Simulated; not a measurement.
Theory: DFT PBE, scalar-relativistic, plane waves, PAW. All cells share a 420 eV cutoff and Γ-centred k meshes spaced about 0.3 Å⁻¹ or finer (0.25 for metals, 2π included). No spin polarisation.

All energies are static (0 K, no zero-point motion).

Two forms of Sn₂TeAs₄ were relaxed alike.

A.

```
Sn Te As
1.0
     2.03716    1.17615   11.87691
    -2.03716    1.17615   11.87691
     0.00000   -2.35231   11.87691
Sn Te As
2 1 4
Direct
  0.56945 0.56945 0.56945
  0.43055 0.43055 0.43055
  0.00000 0.00000 0.00000
  0.85401 0.85401 0.85401
  0.14599 0.14599 0.14599
  0.71760 0.71760 0.71760
  0.28240 0.28240 0.28240
```

B.

```
Sn Te As
1.0
     5.78461    0.00000    0.00000
     0.00000    5.78461    0.00000
     0.00000    0.00000    5.99714
Sn Te As
2 1 4
Cartesian
  2.8923 0.0000 2.9986
  0.0000 2.8923 2.9986
  0.0000 0.0000 0.0000
  3.9803 3.9803 1.3253
  3.9803 1.8044 4.6718
  1.8044 3.9803 4.6718
  1.8044 1.8044 1.3253
```

Task: Which would you expect to be lower, and how large is the difference?

Result: A is lower, by 37 meV/atom. A has space group R-3m (No. 166), 24.4 Å³/atom and no gap on its mesh; B has space group P-42m (No. 111), 28.7 Å³/atom and no gap. Counting As or Te atoms around Sn (for each partner element, those within 1.25 times its shortest distance or 1.15 times the sum of covalent radii, where it is the nearest in units of that sum or under 1.3), A has Sn 6 and B has Sn 4. The denser one is the lower, and pressure would at first widen the difference. Even the lower one lies +0.07 eV/atom against the reference forms of the elements (uncorrected), so neither is stable at this level. In A, Sn has 6 As at 2.87–2.92 Å; Te has 6 As at 2.97 Å; around As on its first site lie 3 As at 2.78 Å and 3 Sn at 2.92 Å; 1 more site not described. In B, Sn has 4 As at 2.69 Å; Te has 4 As at 2.88 Å; around As lie 2 Sn at 2.69 Å, 1 Te at 2.88 Å, 1 As at 3.08 Å and 2 As at 3.43 Å. Both come from trial cells of a structure search, whose lowest cell (Fmm2, 34.8 Å³/atom) lies 36 meV/atom below the lower of the two.

Spin–orbit coupling, which can matter for Te, is left out. Cells relaxed within their symmetry can be saddle points. Some structure types and database cells were kept out of the candidates from the start, so a known form may be missing.

Time and hardware: 3 of the runs behind this (PBE cell relaxation; inputs of 7 atoms) needed 3.7 to 7.6 min of wall time each, on one thread of Intel Xeon Platinum 8488C (Sapphire Rapids). Launch command: `dft run input.yaml --threads 1 --pin off --max-ram 2560MiB --backend cpu --events-out ev --progress --plain --runs-dir out`. The hosts were shared with other jobs. The program was a development build.
